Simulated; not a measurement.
Theory: DFT PBE, scalar-relativistic, plane waves, PAW. Several structures of Al3VF were relaxed, and the powder pattern of one of them was computed from 10° to 70° in 2θ (λ = 1.5406 Å; lines under 1 % are left out).

Cu Kα1 powder pattern (kinematic, no thermal factors).
| 2θ (°) | relative intensity |
| --- | --- |
| 24.39 | 22 |
| 31.58 | 37 |
| 34.77 | 100 |
| 36.17 | 73 |
| 47.67 | 23 |
| 49.99 | 33 |
| 54.12 | 13 |
| 56.38 | 3 |
| 60.21 | 2 |
| 60.34 | 6 |
| 63.24 | 24 |
| 65.95 | 27 |

**Question.** Which structure gives it?
1.

```cif
data_structure
_symmetry_space_group_name_H-M 'P4/mmm'
_symmetry_Int_Tables_number 123
_cell_length_a 5.1564
_cell_length_b 5.1564
_cell_length_c 3.3864
_cell_angle_alpha 90.000
_cell_angle_beta 90.000
_cell_angle_gamma 90.000
_cell_volume 90.04
loop_
_atom_site_label
_atom_site_type_symbol
_atom_site_symmetry_multiplicity
_atom_site_Wyckoff_symbol
_atom_site_fract_x
_atom_site_fract_y
_atom_site_fract_z
_atom_site_occupancy
Al1 Al 2 e 0.00000 0.50000 0.50000 1
Al2 Al 1 d 0.50000 0.50000 0.50000 1
V1 V 1 a 0.00000 0.00000 0.00000 1
F1 F 1 c 0.50000 0.50000 0.00000 1
```

2.

```cif
data_structure
_symmetry_space_group_name_H-M 'Immm'
_symmetry_Int_Tables_number 71
_cell_length_a 4.7790
_cell_length_b 4.9649
_cell_length_c 6.4397
_cell_angle_alpha 90.000
_cell_angle_beta 90.000
_cell_angle_gamma 90.000
_cell_volume 152.80
loop_
_atom_site_label
_atom_site_type_symbol
_atom_site_symmetry_multiplicity
_atom_site_Wyckoff_symbol
_atom_site_fract_x
_atom_site_fract_y
_atom_site_fract_z
_atom_site_occupancy
Al1 Al 4 i 0.00000 0.00000 0.30348 1
Al2 Al 2 d 0.00000 0.50000 0.00000 1
V1 V 2 b 0.50000 0.00000 0.00000 1
F1 F 2 a 0.00000 0.00000 0.00000 1
```

3.

```cif
data_structure
_symmetry_space_group_name_H-M 'Pm-3m'
_symmetry_Int_Tables_number 221
_cell_length_a 4.9692
_cell_length_b 4.9692
_cell_length_c 4.9692
_cell_angle_alpha 90.000
_cell_angle_beta 90.000
_cell_angle_gamma 90.000
_cell_volume 122.71
loop_
_atom_site_label
_atom_site_type_symbol
_atom_site_symmetry_multiplicity
_atom_site_Wyckoff_symbol
_atom_site_fract_x
_atom_site_fract_y
_atom_site_fract_z
_atom_site_occupancy
Al1 Al 3 d 0.50000 0.00000 0.00000 1
V1 V 1 a 0.00000 0.00000 0.00000 1
F1 F 1 b 0.50000 0.50000 0.50000 1
```

4.

```cif
data_structure
_symmetry_space_group_name_H-M 'P4mm'
_symmetry_Int_Tables_number 99
_cell_length_a 4.6313
_cell_length_b 4.6313
_cell_length_c 5.1522
_cell_angle_alpha 90.000
_cell_angle_beta 90.000
_cell_angle_gamma 90.000
_cell_volume 110.51
loop_
_atom_site_label
_atom_site_type_symbol
_atom_site_symmetry_multiplicity
_atom_site_Wyckoff_symbol
_atom_site_fract_x
_atom_site_fract_y
_atom_site_fract_z
_atom_site_occupancy
Al1 Al 2 c 0.00000 0.50000 0.38653 1
Al2 Al 1 b 0.50000 0.50000 0.09891 1
V1 V 1 b 0.50000 0.50000 0.58826 1
F1 F 1 a 0.00000 0.00000 0.31237 1
```

**Answer.** 1. Its strongest line, at 2θ = 34.77°, has d = λ/(2 sin θ) = 2.578 Å and is the (2 0 0) reflection of the conventional P4/mmm cell with a = 5.156 Å, c = 3.386 Å. The others have their strongest lines at 38.2° (2); 36.1° (3); 17.2° (4).

The cells needn't be stable.
